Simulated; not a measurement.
Relaxing gallium (diamond)

Level of theory: DFT, RPBE, plane waves (420 eV) with PAW, scalar-relativistic. (PAW data from PBE, frozen cores regenerated.)

k-point mesh 9×9×9, Fermi-Dirac smearing 0.1 eV, no spin polarisation. Cell and atoms relax.

Starting structure:

```
Ga
1.0
     0.00000    2.97961    2.97961
     2.97961    0.00000    2.97961
     2.97961    2.97961    0.00000
Ga
2
Cartesian
  0.7449 0.7449 0.7449
  5.2143 5.2143 5.2143
```

Problem. What cell does the relaxation end in?

Solution. Fd-3m with a = 5.972 Å; 26.62 Å³ per atom against 26.45 at the start (0.6 %).

Problem. How much energy does the relaxation gain?

Solution. 0.1 meV per atom.

Path of the relaxation (the plane waves are chosen anew near the end, which can shift the energy a little):

```csv
step,E − E(final) (meV/atom),V (Å³/atom),P (GPa),max force (eV/Å)
0,0.10,26.453,0.20,0.000
1,0.03,26.557,0.07,0.000
2,0.03,26.620,0.00,0.000
3,0.00,26.620,0.00,0.000
```

The RPBE relaxation behind this (2 atoms in its input) took 1.6 s (wall time) on 2 threads of AMD EPYC 9R45 (Zen 5). The host was shared, so the time is rough. The program was a development build.
